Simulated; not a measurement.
An input:

```yaml
crystal:
  lattice:
    - [-2.1574526588, 2.5153192856, 1.3482465664]
    - [2.5153192856, -2.1574526588, 1.3482465664]
    - [2.6096345384, 2.6096345384, -0.6928131841]
  atoms:
    - { symbol: Pt, position: [0.0159211942, 0.9840788058, 0.0] }
    - { symbol: Pt, position: [0.7340788058, 0.2659211942, 0.5] }
hamiltonian:
  xc: rpbe
  pseudopotentials:
    kind: paw
    paw:
      Pt: "pseudopotentials/Pt.paw"
basis:
  ecutwfc: 420
  fft_grid_basis: typed
kpoints:
  mp_grid: { grid: [20, 20, 14], shift: [0, 0, 0] }
magnetization:
  spin_polarized: false
scf:
  occupations: { method: fermi_dirac, width: 0.1 }
```

and its output:

```
Warning: 4 symmetry operations that the atoms keep within the bar at which the run's group was sought (crystal.symmetry.tolerance 1.0e-5, or twice it) were not taken beside the 4 unitary ones that the detection took (of a slab, those that keep its plane). If the more symmetric cell is meant, write the vectors of crystal.lattice to more decimals, or, with the positions in fractional coordinates, give it by lengths and angles (which lays the cell in the standard orientation, to which the deck's other Cartesian keys then refer), with the lengths that are meant to be equal typed equal, the angles likewise, and each angle that the symmetry fixes typed at its exact value (of a frozen-density pass: in the run whose state it reads). The detection then takes those 4 too, where the atoms keep them as a group. The lattice (crystal.lattice as typed, or as saved on a frozen-density pass laid at its state's geometry) misses each of them by more than the tolerance, the farthest off changing a squared length by the fraction 7.1e-5. The run does not impose them: its cell is that one, or, where this deck is also told that its lattice was moved onto its group, that cell laid onto the operations that were taken. If the cell is strained on purpose, what lies past the tolerance is rightly left out.
Engine: dft, x86_64-unknown-linux-gnu
Pseudopotentials: kind: paw
Pseudopotential: Pt, paw, valence charge 18, recommended cutoff 420 eV (normal) 
Functional definition: RPBE
  parameter kappa = 0.804
  parameter beta = 0.06672455060314922
  exchange = rpbe_x(kappa = kappa, mu = beta*pi^2/3)
  correlation = pbe_c(beta = beta)
Crystal: 2 atoms, lattice volume = 34.040 Å³
Basis set: ecut = 420 eV, 663 PW (Γ)
Bands: 22, of which v1, the nominal top of the filled ones, is band 18 counted from 1 (17 counted from 0)
Symmetry: 4 space group operations
Space group: C2/c (ITA 15), of the structure as read, at distance tolerance 3.2e-5 Å
k-points: 1482 of 5600
Non-local potential: Pt, projectors of the file, l = 0: 3, l = 1: 2, l = 2: 2, l = 3: 1
PAW form: soft (Blöchl's): semilocal exchange-correlation on the pseudo side does not see the compensation charge
PAW frozen core: Pt, regenerated for the run's functional, and the local potential with it (the file was generated under x = pbe(κ = 0.804, μ = 0.2195149727645171), c = pbe(β = 0.06672455060314922))
PAW one-centre angular grid: Pt, 590 points (default); XC on 64 Gauss nodes
Initial density: superposition of atomic densities (neutral atoms: chi_scale 0, normalization atom), corrected by the library's trained network
Initial wavefunctions: pseudopotential atomic-orbital guess
Functional: x = rpbe, c = pbe(β = 0.06672455060314922)
SCF iter   1: F=—  HF=-25073.332356 eV  |F-HF|=—  |Δ(HF+E_count)|=         —  Δρ=9.12e-3  dr2=7.41e-3  ethr=1.77e-3  ⟨swp⟩=4.9  Hψ=123240  notcnv=0
SCF iter   2: F=—  HF=-25073.334943 eV  |F-HF|=—  |Δ(HF+E_count)|=   2.59e-3  Δρ=5.08e-3  dr2=2.41e-3  ethr=2.06e-5  ⟨swp⟩=2.0  Hψ=56301  notcnv=0
SCF iter   3: F=—  HF=-25073.335519 eV  |F-HF|=—  |Δ(HF+E_count)|=   5.75e-4  Δρ=4.71e-4  dr2=3.86e-5  ethr=6.70e-6  ⟨swp⟩=2.5  Hψ=45263  notcnv=0
SCF iter   4: F=—  HF=-25073.335532 eV  |F-HF|=—  |Δ(HF+E_count)|=   1.32e-5  Δρ=1.01e-4  dr2=2.02e-6  ethr=1.07e-7  ⟨swp⟩=2.5  Hψ=49905  notcnv=0
iter 5 did not close the SCF: its close was put off for the readings that it lacked (scf_convergence_deferred on its scf_iter line)
SCF iter   5: F=-25073.335533 eV  HF=-25073.335533 eV  |F-HF|=5.79e-8  |Δ(HF+E_count)|=   7.26e-7  Δρ=2.23e-5  dr2=9.73e-8  ethr=5.61e-9  ⟨swp⟩=2.5  Hψ=46938  notcnv=0
SCF iter   6: F=-25073.335533 eV  HF=-25073.335533 eV  |F-HF|=2.05e-9  |Δ(HF+E_count)|=   6.59e-8  Δρ=5.13e-6  dr2=7.62e-9  ethr=2.70e-10  ⟨swp⟩=1.0  Hψ=89570  notcnv=0
SCF 1 converged in 6 iterations: F = -25073.335533 eV  dr2 = 7.62e-9
SCF converged after 6 iterations
Free energy (F): -25073.335533 eV
Harris-Foulkes:  -25073.335533 eV  (|F-HF|=2.05e-9)
Internal energy: -25073.259768 eV  (E = F + TS)
E sigma→0 (E₀):  -25073.297651 eV
Entropy (-TS):   -0.075765 eV (-37.882 meV/atom)
Fermi energy:    20.130519 eV
--- Per-component energies (eV) ---
  E_band       = -366.267931
  E_kinetic    = 1273.192730
  E_local      = -3339.080269  (includes V_loc(G=0)·N_el)
  E_nonlocal   = 398.172746
  E_hartree    = 1240.601940
  E_xc         = -523.039947
  E_vxc        = -604.042042  (∫ρ·V_xc dr)
  E_paw        = -18935.225989  (= ΣΔE_a)
  E_vpaw       = -575.712410  (= ΣTr[D̂ρ^β])
  E_aug_tail   = 0.000395  (compensation charges beyond the density's cutoff)
  E_ewald      = -5187.806731
  E_core_change = -0.074643  (= ΣΔE_core)
  E_smearing   = -0.075765  (= −TS)
  E_closure    = 0.000000  (closes the sum)
  Σ components = -25073.335533   (vs F -25073.335533, Δ=0.00e0)
```

Command:

```sh
dft run input.yaml --threads 2 --pin off --max-ram 5120MiB --backend cpu --events-out ev --progress --plain --runs-dir out
```

On 2 threads of AMD EPYC 7R13 Processor (Zen 3) (shared host) this took about 15 s of wall time and 28 s of CPU time.
